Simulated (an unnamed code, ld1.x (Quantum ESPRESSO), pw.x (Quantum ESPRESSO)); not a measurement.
**Ru: does the ultrasoft potential hold in the solid?**

Ru (Z = 44), ultrasoft, made with ld1.x (Quantum ESPRESSO) 7.5 (PBE, scalar-relativistic). Core [Kr], reference 4d7.5 5s0.5 5p0. Waves: 5s (bound): rcut 2.35, rcutus 2.50 bohr; 5s channel at 0.85 Ry: rcut 2.35, rcutus 2.50 bohr; 5p (bound, empty): rcut 3.15, rcutus 4.30 bohr; 5p channel at 1 Ry: rcut 3.15, rcutus 4.30 bohr; 4d (bound): rcut 1.45, rcutus 1.60 bohr; 4d channel at 2.6 Ry: rcut 1.45, rcutus 1.60 bohr. Local part: all-electron potential smoothed inside 2.90 bohr (lloc = -1). Core correction: a·sin(br)/r model core inside 1.65 bohr. Augmentation charge: built from norm-conserving waves at rcut, not smoothed further.

Atomic tests: cutoffs needed: 40 Ry and 70 Ry (the cutoffs (Ry, on a coarse ladder) from which the occupation-weighted sum of valence levels, in a spherical-Bessel basis at the reference potential, stays within 10 and 1 mRy of its value at 400 Ry); ghost test: no extra level below or beside the all-electron valence levels (s, p, d, f tested) (spherical-Bessel basis up to 400 Ry, 20 bohr box); largest excitation error: -159 meV (all-electron minus pseudo) for 4d6 5s2 5p0, out of 7 test configurations.

Crystal test: bcc Ru in pw.x 7.5, no spin, 15³ k-points, Fermi–Dirac smearing 0.01 Ry, cutoffs 85/680 Ry. The reference is all-electron LAPW (unnamed code) with the same functional, mesh and smearing; V0 and B0 come from Birch–Murnaghan fits to the pressures at five volumes. Errors are pseudo minus all-electron; Δ is the rms difference of the E(V) curves that follow from these fits, minima aligned, over ±6 % about the mean V0. Mesh and smearing are coarse, so the numbers serve the comparison and aren't converged zero-temperature values; the lattice is a test structure that the element need not adopt.

```
V (Å³/atom)  P all-electron (GPa)  P pseudo (GPa)
     13.482                 18.03           22.11
     13.837                  9.23           14.49
     14.192                  1.63            7.73
     14.547                 -4.93            1.74
     14.902                -10.59           -3.57
```

All-electron: a0 = 3.056 Å (V0 = 14.28 Å³/atom), B0 = 274.2 GPa.

Pseudopotential: mean pressure error (GPa): +5.83; a0 (Å): 3.083; a0 error (%): +0.89; B0 error (%): -18.1; Δ (meV/atom): 20.3. The largest radius (4.30 bohr) exceeds half the bond length (2.50 bohr), so the spheres overlap, which is one possible source of error among others. This is a poor potential for the solid.

Q: At the middle volume, how do free energy and pressure move when the wave cutoff is lowered (ecutrho held at 680 Ry)?

A:

| cutoff (Ry) | shift of F (meV/atom) | shift of P (GPa) |
| --- | --- | --- |
| 38 | +153.0 | -13.60 |
| 51 | +38.9 | -0.29 |
| 68 | +4.6 | -0.53 |

The run at the middle volume (120 k-points, 8 iterations) took about 18 s on one core of a shared host (Neoverse-V2, 96 threads, 742 GiB, load 62).
